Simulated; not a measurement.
**In₂GeO₄ polymorphs, one row open**

Level of theory: DFT PBE, scalar-relativistic, plane waves, PAW. All cells share a 420 eV cutoff and Γ-centred k meshes spaced at most about 0.3 Å⁻¹ (about 0.25 or finer for metals, 2π included). No spin polarisation.

Temperature and zero-point effects are left out. Rows are sorted by volume; energies count from the lowest form computed. Coordination counts O atoms around Ge and In (those within 1.25 times the shortest such distance or 1.15 times the sum of covalent radii; a plus sign parts nearer from farther groups; the shortest distance is added where it is long for a bond; a slash parts the counts of unlike sites). The table shows 5 of 6 forms computed.

```
row                form    source  atoms                 coordination  V (Å³/atom)  gap on mesh (eV)  ΔE (meV/atom)
  1                Imma  invented     14      In 4/6, Ge 6 from 2.3 Å         14.4              0.41              ?
  2  spinel type, Fd-3m  invented     14        In 6, Ge 4 from 2.2 Å         14.5              1.95             14
  3                Cmcm  invented     14  In 2+4/2+4 from 2.5 Å, Ge 4         14.6                 0             78
  4               I-42m  invented      7                   In 4, Ge 4         18.2                 0             70
  5                P6_3  invented     14      In 3 from 2.5 Å/4, Ge 4         19.5              1.90              0
```

The cell of row 1:

Space group Imma (No. 74). a = 6.418 Å, b = 6.697 Å, c = 9.353 Å, α = 90.00°, β = 90.00°, γ = 90.00°
```csv
atom,site,symmetry,x,y,z
In,4e,mm2,0.0000,0.7500,0.8646
In,4b,2/m..,0.5000,0.0000,0.0000
Ge,4d,.2/m.,0.7500,0.2500,0.7500
O,8h,m..,0.0000,0.0057,0.7338
O,8i,.m.,0.7331,0.7500,0.0012
```

Q: Estimate the missing energy, and say where the row ranks.

A: 87 meV/atom, which puts it above row 3, the highest in the table. Counting O atoms around Ge and In, row 1 has In 4/6, Ge 6 from 2.3 Å and the lowest form (row 5) has In 3 from 2.5 Å/4, Ge 4.

An observed structure of this formula, if there is one, may be missing.

Kohn–Sham gaps at this level usually fall short of measured ones. The zero gap of I-42m, Cmcm may come from the functional, which often closes small gaps. Cells relaxed within their symmetry can be saddle points. Some candidate types were left out of the draw beforehand, so a known form may be missing.
